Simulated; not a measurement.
**Guessed and relaxed cells of MgScC₆N₆**

Recipe of this trial structure of MgScC₆N₆: cyanide-bridged rock-salt net of two metals, 0 guest cations a cell (Fm-3m, No. 225). Lengths were set from tabulated atomic sizes, so they are only a guess.

start:

Space group Fm-3m (No. 225). a = 10.534 Å, b = 10.534 Å, c = 10.534 Å, α = 90.00°, β = 90.00°, γ = 90.00°
```
atom  site  symmetry       x       y       z
  Mg    4b      m-3m  0.5000  0.0000  0.0000
  Sc    4a      m-3m  0.0000  0.0000  0.0000
   C   24e      4m.m  0.1919  0.0000  0.0000
   N   24e      4m.m  0.3030  0.0000  0.0000
```

All numbers below come from DFT PBE, scalar-relativistic, plane waves, PAW. Cutoff 420 eV, Gaussian smearing, Γ-centred meshes. Cell and atoms relax first on a coarse mesh and then on a finer one. In between, the cell is made exact in the group found at 0.06 Å. In metals the finer mesh still leaves noise of several meV/atom or more. The steps can't lower the symmetry of their start. No spin polarisation.

end:

Space group Fm-3m (No. 225). a = 11.293 Å, b = 11.293 Å, c = 11.293 Å, α = 90.00°, β = 90.00°, γ = 90.00°
```csv
atom,site,symmetry,x,y,z
Mg,4b,m-3m,0.5000,0.0000,0.0000
Sc,4a,m-3m,0.0000,0.0000,0.0000
C,24e,4m.m,0.2047,0.0000,0.0000
N,24e,4m.m,0.3082,0.0000,0.0000
```

The symmetry stays Fm-3m (No. 225). The volume per atom grows by 23.2 %, from 20.9 to 25.7 Å³. The shortest distance stays 1.17 Å (C–N). The energy falls by about 0.22 eV/atom (the start's value is from the coarse mesh).

- Volume per atom: 25.72 Å³
- Density: 1.04 g/cm³
- Energy over the elements: +0.25 eV/atom
- Gap on the 6×6×6 mesh of the 14-atom cell: 0 eV (a metal)

Energies over the elements count from the elements' standard structures at the same level (N₂ as a molecule), with no fitted energy shifts. A positive value: parting into the elements would lower its energy.

The last run used Gaussian smearing of 0.10 eV. The cell is a metal run without spin; a magnetic state may lie lower. The reference form of C is held partly by dispersion forces, which this level lacks. Symmetry constrained the relaxation, so the result can be a saddle point. In all, the 3 runs took 100 s on 1 thread of Intel(R) Xeon(R) Platinum 8488C (Sapphire Rapids), on a shared host.
